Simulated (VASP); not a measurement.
A run of VASP 6.6.1:

File INCAR:

```
SYSTEM = CuF2
PREC = Accurate
ENCUT = 520
EDIFF = 1E-6
ISMEAR = 0
SIGMA = 0.05
LREAL = .FALSE.
LASPH = .TRUE.
NELM = 80
ALGO = Normal
ISIF = 2
LWAVE = .FALSE.
LCHARG = .FALSE.
LMAXMIX = 4
LDAU = .TRUE.
LDAUTYPE = 2
LDAUL = 2 -1
LDAUU = 7 0
LDAUJ = 0 0
LDAUPRINT = 1
GGA = CA
```

KPOINTS

```
Automatic mesh
0
G
  7 7 5
  0 0 0
```

The input POSCAR:

```
CuF2
1.0
    2.5939458400     -1.5901404000      0.0000000000
    2.5939458400      1.5901404000      0.0000000000
   -0.0025537700      0.0000000000      3.6580075800
Cu F
1 2
Direct
    0.0000000000      0.0000000000      0.0000000000
    0.6879000000      0.6879000000      0.2889000000
    0.3121000000      0.3121000000      0.7111000000
```

Potentials or basis: VASP PAW LDA potentials, release 64 (Cu, F).

The run is started by

```console
$ cat potpaw_LDA.64/Cu/POTCAR potpaw_LDA.64/F/POTCAR > POTCAR
$ mpirun -np 1 vasp_std > vasp.out
```

Hardware: 1 thread of Intel(R) Xeon(R) Platinum 8175M CPU @ 2.50GHz (Skylake/Cascade Lake), with other jobs on the host.

Estimate the wall time of this run.

Run time: 51 s on 1 thread of Intel(R) Xeon(R) Platinum 8175M CPU @ 2.50GHz (Skylake/Cascade Lake) (shared host), peak memory 0.15 GiB. Counts: scf iterations 14, k points 72.
